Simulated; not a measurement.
Method: DFT PBE, scalar-relativistic, plane waves, PAW. All cells share a 420 eV cutoff and Γ-centred k meshes spaced at most about 0.3 Å⁻¹ (2π included). No spin polarisation.

Each guess is relaxed in cell and atoms at zero pressure, on a coarse mesh first where it starts far from rest and then on a converged one. The steps can't lower the symmetry of the start, but it can rise. Energies are static (0 K, no zero-point motion).

Two unrelaxed guesses for MgCd₂O₃:

A.

```xyz
6
Lattice="3.5157 0.0000 0.0000 -1.7579 3.0447 0.0000 0.0000 0.0000 8.6118" Properties=species:S:1:pos:R:3 pbc="T T T"
Mg    0.0000    0.0000    4.3059
Cd    1.7579    1.0149    7.1765
Cd    0.0000    2.0298    1.4353
O     0.0000    2.0298    5.7412
O     1.7579    1.0149    2.8706
O     0.0000    0.0000    0.0000
```

B.

```xyz
6
Lattice="-1.7579 1.7579 7.4580 1.7579 -1.7579 7.4580 1.7579 1.7579 -7.4580" Properties=species:S:1:pos:R:3 pbc="T T T"
Mg    0.0000    0.0000    7.4580
Cd    0.0000    0.0000   12.4300
Cd    0.0000    0.0000    2.4861
O     0.0000    0.0000    0.0000
O     0.0000    0.0000    9.9441
O     0.0000    0.0000    4.9720
```

Problem. Which guess leads to the lower structure, and by how much?

Solution. A ends lower, by 39 meV/atom. A: P-3m1 at 15.4 Å³/atom → P-3m1 at 12.2 Å³/atom; B: I4/mmm at 15.4 Å³/atom → I4/mmm at 12.5 Å³/atom. Counting O atoms around Cd and Mg (those within 1.25 times the shortest such distance or 1.15 times the sum of covalent radii, 1.27 where that leaves under three), the end of A and the end of B both have Mg 6, Cd 6. End of A. Conventional cell: a = 3.239 Å, c = 8.090 Å. Mg has 6 O at 2.19 Å; around Cd lie 6 O at 2.35–2.38 Å; O on a site of symmetry 3m has 3 Mg at 2.19 Å and 3 Cd at 2.38 Å; 1 more site not described. End of B. Conventional cell: a = 3.286 Å, c = 13.845 Å. Mg has 2 O at 2.16 Å and 4 O at 2.32 Å; around Cd lie 5 O at 2.29–2.33 Å and 1 O at 2.47 Å; around O on a site of symmetry 4mm lie 1 Mg at 2.16 Å, 4 Cd at 2.33 Å and 1 Cd at 2.47 Å; 1 more site not described.

Cells without such a test can be saddle points. Shaken at random and relaxed again, the end of A came back. Neither end is the lowest form computed: that has Mg and Cd ordered on wurtzite sites, space group Cmc2_1 (No. 36) and lies 24 meV/atom below the better end. Some structure types and database cells were kept out of the candidates from the start, so a known form may be missing.
